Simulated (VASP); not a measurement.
# SrO in VASP: further runs

Runs on SrO. Level: r2SCAN. Tasks: relaxation of the atoms.

Program: VASP 6.6.1. These are calculated values, not measurements. Logs are shortened: lines on timing, memory, paths and dates and some standing lists are left out, and cuts for length are marked.

## (1) Starting point

The cell holds a slab with vacuum, 8 atoms: a = 3.654 Å, b = 3.654 Å, c = 21.752 Å, α = 90.00°, β = 90.00°, γ = 90.00°.

The cell was built by a generator and needn't be a form met in nature.

## (2) Relaxation of the atoms, r2SCAN

Input file INCAR:

```
SYSTEM = SrO
  PREC = Accurate
  ENCUT = 520
  EDIFF = 1E-7
  ISMEAR = 0
  SIGMA = 0.03
  LREAL = .FALSE.
  LASPH = .TRUE.
  NELM = 120
  ALGO = Normal
  ISIF = 2
  LWAVE = .FALSE.
  LCHARG = .FALSE.
  LDIPOL = .TRUE.
  IDIPOL = 3
  DIPOL = 0.5 0.5 0.500
  METAGGA = R2SCAN
  LMIXTAU = .TRUE.
  IBRION = 2
  NSW = 90
  EDIFFG = -0.01
  KPAR = 2
```

Input file KPOINTS:

```
regular mesh
0
G
  7 7 1
  0 0 0
```

Input file POSCAR:

```
SrO
1.0
    3.6543561400      0.0000000000      0.0000000000
    0.0000000000      3.6543561400      0.0000000000
    0.0000000000      0.0000000000     21.7520600000
Sr O
4 4
Direct
    0.0000000000      0.0000000000      0.3218086000
    0.5000000000      0.5000000000      0.4406028700
    1.0000000000      1.0000000000      0.5593971300
    0.5000000000      0.5000000000      0.6781914000
    0.5000000000      0.5000000000      0.3218086000
    0.0000000000      1.0000000000      0.4406028700
    0.5000000000      0.5000000000      0.5593971300
    0.0000000000      1.0000000000      0.6781914000
```

Potentials or basis: VASP PAW PBE potentials, release 64 (Sr_sv, O).

Launch:

```
cat potpaw_PBE.64/Sr_sv/POTCAR potpaw_PBE.64/O/POTCAR > POTCAR
mpirun -np 2 vasp_std > vasp.out
```

OUTCAR:

```text
SYSTEM = SrO
   PREC = Accurate
   ENCUT = 520
   EDIFF = 1E-7
   ISMEAR = 0
   LREAL = .FALSE.
   LASPH = .TRUE.
   NELM = 120
   ISIF = 2
   METAGGA = R2SCAN
   IBRION = 2
   NSW = 90
   EDIFFG = -0.01

 ion  position               nearest neighbor table
   1  0.000  0.000  0.322-   5 2.58   5 2.58   5 2.58   5 2.58   6 2.58   2 3.65   2 3.65   2 3.65
                             2 3.65
   2  0.500  0.500  0.441-   7 2.58   6 2.58   6 2.58   6 2.58   6 2.58   5 2.58   3 3.65   3 3.65
                             3 3.65   3 3.65   1 3.65   1 3.65   1 3.65   1 3.65
   3  0.000  0.000  0.559-   6 2.58   7 2.58   7 2.58   7 2.58   7 2.58   8 2.58   2 3.65   2 3.65
                             2 3.65   2 3.65   4 3.65   4 3.65   4 3.65   4 3.65
   4  0.500  0.500  0.678-   8 2.58   8 2.58   8 2.58   8 2.58   7 2.58   3 3.65   3 3.65   3 3.65
                             3 3.65
   5  0.500  0.500  0.322-   1 2.58   1 2.58   1 2.58   1 2.58   2 2.58
   6  0.000  0.000  0.441-   3 2.58   2 2.58   2 2.58   2 2.58   2 2.58   1 2.58
   7  0.500  0.500  0.559-   2 2.58   3 2.58   3 2.58   3 2.58   3 2.58   4 2.58
   8  0.000  0.000  0.678-   4 2.58   4 2.58   4 2.58   4 2.58   3 2.58

  LATTYP: Found a simple tetragonal cell.
 ALAT       =     3.6543561400
 C/A-ratio  =     5.9523645662

  Lattice vectors:

 A1 = (   3.6543561400,   0.0000000000,   0.0000000000)
 A2 = (   0.0000000000,   3.6543561400,   0.0000000000)
 A3 = (   0.0000000000,   0.0000000000,  21.7520600000)

Analysis of symmetry for initial positions (statically):
=====================================================================
 Subroutine PRICEL returns:
 Original cell was already a primitive cell.

 Routine SETGRP: Setting up the symmetry group for a
 simple tetragonal supercell.

 Subroutine GETGRP returns: Found 16 space group operations
 (whereof  8 operations were pure point group operations)
 out of a pool of 16 trial point group operations.

The static configuration has the point symmetry C_4v.
 The point group associated with its full space group is D_4h.

Analysis of symmetry for dynamics (positions and initial velocities):
=====================================================================
 Subroutine PRICEL returns:
 Original cell was already a primitive cell.

[... 159 lines left out ...]

  FORCE on cell =-STRESS in cart. coord.  units (eV):
  Direction    XX          YY          ZZ          XY          YZ          ZX
  --------------------------------------------------------------------------------------
  -------------------------------------------------------------------------------------
  Total       -3.0979041     -3.0979041     -1.4767201      0.0000000      0.0000000      0.0000000
  in kB      -17.0866303    -17.0866303     -8.1449165      0.0000000      0.0000000      0.0000000
  external PRESSURE =     -14.1060590 kB  Pullay stress =       0.0000000 kB
[... 107 lines left out ...]
  FREE ENERGIE OF THE ION-ELECTRON SYSTEM (eV)
  ---------------------------------------------------
  free  energy   TOTEN  =      -107.1810294525 eV

  energy  without entropy=     -107.1810294525  energy(sigma->0) =     -107.18102945

 vacuum level on the upper side and lower side of the slab       (xc-potential included)        -0.002        -0.002

[... ionic steps 4 to 11 ...]

--------------------------------------- Ionic step       12  -------------------------------------------

 number of electron      64.0000011 magnetization

------------------------ aborting loop because EDIFF is reached ----------------------------------------
[... 37 lines left out ...]
--------------------------------------- Ionic step       13  -------------------------------------------

 number of electron      64.0000009 magnetization

 dipolmoment           0.000000      0.000000     -0.000000 electrons x Angstroem

------------------------ aborting loop because EDIFF is reached ----------------------------------------

  FORCE on cell =-STRESS in cart. coord.  units (eV):
  Direction    XX          YY          ZZ          XY          YZ          ZX
  --------------------------------------------------------------------------------------
  -------------------------------------------------------------------------------------
  Total       -2.7063988     -2.7063988     -0.0650330      0.0000000      0.0000000      0.0000000
  in kB      -14.9272652    -14.9272652     -0.3586924      0.0000000      0.0000000      0.0000000
  external PRESSURE =     -10.0710743 kB  Pullay stress =       0.0000000 kB
[... 29 lines left out ...]
--------------------------------------- Ionic step       14  -------------------------------------------

 number of electron      64.0000010 magnetization

 dipolmoment           0.000000      0.000000      0.000000 electrons x Angstroem

 Free energy of the ion-electron system (eV)
  ---------------------------------------------------
  ext. energy  EPLUGINS =         0.00000000
  ---------------------------------------------------
  free energy    TOTEN  =      -107.19306135 eV

  energy without entropy =     -107.19306135  energy(sigma->0) =     -107.19306135

 E-fermi :  -1.0544     XC(G=0):  -5.5075

 val. band max:       -1.2537162721   @ k =   0.0000   0.0000   0.0000
 cond. band min:       1.6155201195   @ k =   0.0000   0.0000   0.0000
 fundamental gap:      2.8692363916
 Fermi energy:        -1.0543649271

 k-point     1 :       0.0000    0.0000    0.0000
  band No.  band energies     occupation
      1     -35.2860      2.00000
      2     -35.2853      2.00000
      3     -34.8398      2.00000
      4     -34.7565      2.00000
      5     -18.0572      2.00000
      6     -17.9227      2.00000
[... 399 lines left out ...]
     37       5.0663      0.00000
     38       5.3953      0.00000

------------------------ aborting loop because EDIFF is reached ----------------------------------------

 vacuum level on the upper side and lower side of the slab       (xc-potential included)         0.026         0.026

  FORCE on cell =-STRESS in cart. coord.  units (eV):
  Direction    XX          YY          ZZ          XY          YZ          ZX
  --------------------------------------------------------------------------------------
  -------------------------------------------------------------------------------------
  Total       -2.7125885     -2.7125885     -0.0917634      0.0000000      0.0000000      0.0000000
  in kB      -14.9614044    -14.9614044     -0.5061254      0.0000000      0.0000000      0.0000000
  external PRESSURE =     -10.1429781 kB  Pullay stress =       0.0000000 kB
[... 23 lines left out ...]
  FREE ENERGIE OF THE ION-ELECTRON SYSTEM (eV)
  ---------------------------------------------------
  free  energy   TOTEN  =      -107.1930613470 eV

  energy  without entropy=     -107.1930613470  energy(sigma->0) =     -107.19306135

 reached required accuracy - stopping structural energy minimisation

 vacuum level on the upper side and lower side of the slab         2.449         2.449
```

OSZICAR:

```text
N       E                     dE             d eps       ncg     rms          rms(c)
DAV:   1     0.494121067871E+03    0.49412E+03   -0.31791E+04   816   0.148E+03
DAV:   2    -0.716026676929E+02   -0.56572E+03   -0.54969E+03   998   0.373E+02
DAV:   3    -0.136131264800E+03   -0.64529E+02   -0.64117E+02  1056   0.113E+02
DAV:   4    -0.139946626933E+03   -0.38154E+01   -0.37999E+01  1240   0.281E+01
[... 375 lines left out ...]
DAV:  14    -0.107193058846E+03   -0.54684E-06   -0.50356E-07   632   0.585E-03    0.965E-05
DAV:  15    -0.107193061432E+03   -0.25858E-05   -0.48036E-07   608   0.555E-03    0.655E-05
DAV:  16    -0.107193060275E+03    0.11561E-05   -0.35747E-07   592   0.488E-03    0.490E-05
DAV:  17    -0.107193061419E+03   -0.11436E-05   -0.53692E-07   672   0.606E-03    0.689E-05
DAV:  18    -0.107193061347E+03    0.72030E-07   -0.12042E-07   532   0.287E-03
  14 F= -.10719306E+03 E0= -.10719306E+03  d E =-.369007E-04
```

Run time: 66 min. Hardware: 2 MPI ranks of Intel Xeon 6975P-C (Granite Rapids), shared host; peak memory 0.43 GiB.

Results:

- Free energy: -107.1931 eV
- Energy gained by relaxing: 5.4 meV/atom
- Ionic steps: 14
- Band gap on the k mesh: 2.87 eV, direct

Forces in eV/Å, atoms in the order of the input:
```
Sr   0.000  0.000  0.003
Sr   0.000  0.000 -0.001
Sr   0.000  0.000  0.001
Sr   0.000  0.000 -0.003
O    0.000  0.000 -0.001
O    0.000  0.000  0.000
O    0.000  0.000  0.000
O    0.000  0.000  0.001
```

The path:
| step | energy change (eV) | largest force (eV/Å) | pressure (GPa) |
| --- | --- | --- | --- |
| 1 | 0.0000 | 0.4271 | -1.41 |
| 2 | -0.0200 | 0.2634 | -1.40 |
| 3 | -0.0312 | 0.2071 | -1.38 |
| 4 | -0.0386 | 0.1372 | -1.30 |
| 5 | -0.0400 | 0.0868 | -1.25 |
| 6 | -0.0412 | 0.0386 | -1.20 |
| 7 | -0.0414 | 0.0448 | -1.16 |
| 8 | -0.0420 | 0.0370 | -1.13 |
| 9 | -0.0430 | 0.0167 | -1.06 |
| 10 | -0.0430 | 0.0251 | -1.04 |
| 11 | -0.0432 | 0.0170 | -1.02 |
| 12 | -0.0432 | 0.0166 | -1.02 |
| 13 | -0.0432 | 0.0105 | -1.01 |
| 14 | -0.0432 | 0.0026 | -1.01 |

Final structure:
```cif
data_structure
_symmetry_space_group_name_H-M 'P 1'
_symmetry_Int_Tables_number 1
_cell_length_a 3.6544
_cell_length_b 3.6544
_cell_length_c 21.7521
_cell_angle_alpha 90.000
_cell_angle_beta 90.000
_cell_angle_gamma 90.000
_cell_volume 290.48
loop_
_atom_site_label
_atom_site_type_symbol
_atom_site_fract_x
_atom_site_fract_y
_atom_site_fract_z
_atom_site_occupancy
Sr1 Sr 0.00000 0.00000 0.32301 1
Sr2 Sr 0.50000 0.50000 0.44060 1
Sr3 Sr 0.00000 0.00000 0.55940 1
Sr4 Sr 0.50000 0.50000 0.67699 1
O1 O 0.50000 0.50000 0.32595 1
O2 O 0.00000 0.00000 0.43894 1
O3 O 0.50000 0.50000 0.56106 1
O4 O 0.00000 0.00000 0.67405 1
```

Levels at points of the mesh, in eV from the valence-band top:
```csv
k point,band 28,band 29,band 30,band 31,band 32,band 33,band 34,band 35,band 36,band 37
"(0.00, 0.00, 0.00)",-0.32,-0.02,-0.02,0.00,0.00,2.87,3.07,3.78,4.19,4.36
```

Caveat: the PAW data sets were made with another functional, which shifts forces and pressure a little. r2SCAN opens gaps a little over a GGA but as a rule still falls short of measured ones.

## (3) Relaxation of the atoms, r2SCAN

Input file INCAR:

```
PREC = Accurate ; ENCUT = 520
EDIFF = 1E-6 ; ISMEAR = 0
SIGMA = 0.03 ; LREAL = F
LASPH = T ; NELM = 120
ALGO = Normal ; ISIF = 2
LWAVE = F ; LCHARG = F
LDIPOL = T ; IDIPOL = 3
DIPOL = 0.5 0.5 0.500 ; METAGGA = R2SCAN
LMIXTAU = T ; IBRION = 2
NSW = 90 ; EDIFFG = -0.01
KPAR = 2
```

Input file KPOINTS:

```
Automatic mesh
0
Gamma
  7 7 1
```

POSCAR is that of step 2.

Potentials or basis: VASP PAW PBE potentials, release 64 (Sr_sv, O).

Launch:

```
cat potpaw_PBE.64/Sr_sv/POTCAR potpaw_PBE.64/O/POTCAR > POTCAR
mpirun -np 2 vasp_std > vasp.out
```

It took 38 min on 2 MPI ranks of AMD EPYC 9R45 (Zen 5), shared host; peak memory 0.43 GiB.

Results (log left out):

| Item | Value |
| --- | --- |
| Free energy | -107.1931 eV |
| Energy gained by relaxing | 5.4 meV/atom |
| Ionic steps | 13 |
| Largest force after relaxing | 0.007 eV/Å |
| Band gap on the k mesh | 2.87 eV, direct |

Forces in eV/Å, atoms in the order of the input:
```
Sr   0.000  0.000  0.004
Sr   0.000  0.000  0.007
Sr   0.000  0.000 -0.007
Sr   0.000  0.000 -0.004
O    0.000  0.000 -0.005
O    0.000  0.000 -0.001
O    0.000  0.000  0.001
O    0.000  0.000  0.005
```

The path:
```csv
step,energy change (eV),largest force (eV/Å),pressure (GPa)
1,0.0000,0.4271,-1.41
2,-0.0200,0.2634,-1.40
3,-0.0311,0.2069,-1.38
4,-0.0386,0.1372,-1.30
5,-0.0400,0.0897,-1.25
6,-0.0411,0.0415,-1.20
7,-0.0414,0.0459,-1.16
8,-0.0420,0.0380,-1.13
9,-0.0430,0.0187,-1.05
10,-0.0431,0.0205,-1.03
11,-0.0432,0.0116,-1.02
12,-0.0432,0.0108,-1.02
13,-0.0432,0.0070,-1.01
```

Final structure:
```cif
data_structure
_symmetry_space_group_name_H-M 'P 1'
_symmetry_Int_Tables_number 1
_cell_length_a 3.6544
_cell_length_b 3.6544
_cell_length_c 21.7521
_cell_angle_alpha 90.000
_cell_angle_beta 90.000
_cell_angle_gamma 90.000
_cell_volume 290.48
loop_
_atom_site_label
_atom_site_type_symbol
_atom_site_fract_x
_atom_site_fract_y
_atom_site_fract_z
_atom_site_occupancy
Sr1 Sr 0.00000 0.00000 0.32300 1
Sr2 Sr 0.50000 0.50000 0.44057 1
Sr3 Sr 0.00000 0.00000 0.55943 1
Sr4 Sr 0.50000 0.50000 0.67700 1
O1 O 0.50000 0.50000 0.32595 1
O2 O 0.00000 0.00000 0.43893 1
O3 O 0.50000 0.50000 0.56107 1
O4 O 0.00000 0.00000 0.67405 1
```

Levels at points of the mesh, in eV from the valence-band top:
```
           k point  band 29  band 30  band 31  band 32  band 33  band 34  band 35  band 36
(0.00, 0.00, 0.00)    -0.02    -0.02     0.00     0.00     2.87     3.07     3.78     4.20
```

Caveat: the PAW data sets were made with another functional, which shifts forces and pressure a little.
